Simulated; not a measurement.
This PdPt2Se6 structure is the end of a relaxation. The cell was found from a structure generator's guess, not taken from experiment.

Computed with DFT PBE, scalar-relativistic, plane waves, PAW. Cutoff 420 eV, Γ-centred mesh, Gaussian smearing, no spin polarisation.

```xyz
9
Lattice="3.2471 1.8747 6.2488 -3.2471 1.8747 6.2488 0.0000 -3.7494 6.2488" Properties=species:S:1:pos:R:3 pbc="T T T"
Pd    0.0000    0.0000    0.0000
Pt    0.0000    0.0000   12.4985
Pt    0.0000    0.0000    6.2478
Se    1.0809   -1.8739   11.1903
Se   -2.1633    0.0009   11.1903
Se    1.0824    1.8730   11.1903
Se   -1.0824   -1.8730    7.5560
Se    2.1633   -0.0009    7.5560
Se   -1.0809    1.8739    7.5560
```

Energies over the elements count from the elements' standard structures at the same level, with no fitted energy shifts.

(1) Find its symmetry and describe it.

(2) How far does it lie from the elements in energy?

(3) Is it a metal?

Answers

(1) R-3 (No. 148), with Pd and Pt ordered on cadmium iodide sites. Conventional cell: a = 6.494 Å, c = 18.746 Å. Pd has 6 Se at 2.53 Å; Pt is surrounded by 6 Se at 2.53 Å; Se is surrounded by 2 Pt at 2.53 Å and 1 Pd at 2.53 Å.

(2) −0.350 eV/atom. It lies below the elements, which doesn't yet make it stable against other compounds or structures.

(3) No, the gap on the 6×6×6 mesh is 0.56 eV.

The last run used a 6×6×6 mesh for its 9-atom cell and Gaussian smearing of 0.02 eV. Weakly bound directions are ill-defined at this level, which has no dispersion term. These runs have no spin–orbit coupling, which can matter for Pt. Kohn–Sham gaps at this level usually fall short of measured ones. The reference form of Se is held partly by dispersion forces, which this level lacks. Symmetry constrained the relaxation, so the result can be a saddle point.

Wall time of the runs with 9 atoms in the input, where recorded: PBE single point, 6.2 s; PBE cell relaxation, 8.4 min. They ran on one thread of Arm Neoverse V2. Launch command: `dft run input.yaml --threads 1 --pin off --max-ram 2560MiB --backend cpu --events-out ev --progress --plain --runs-dir out`. The times give a sense of scale, and aren't a controlled comparison. The hosts were shared, so the times are rough. The program was a development build.
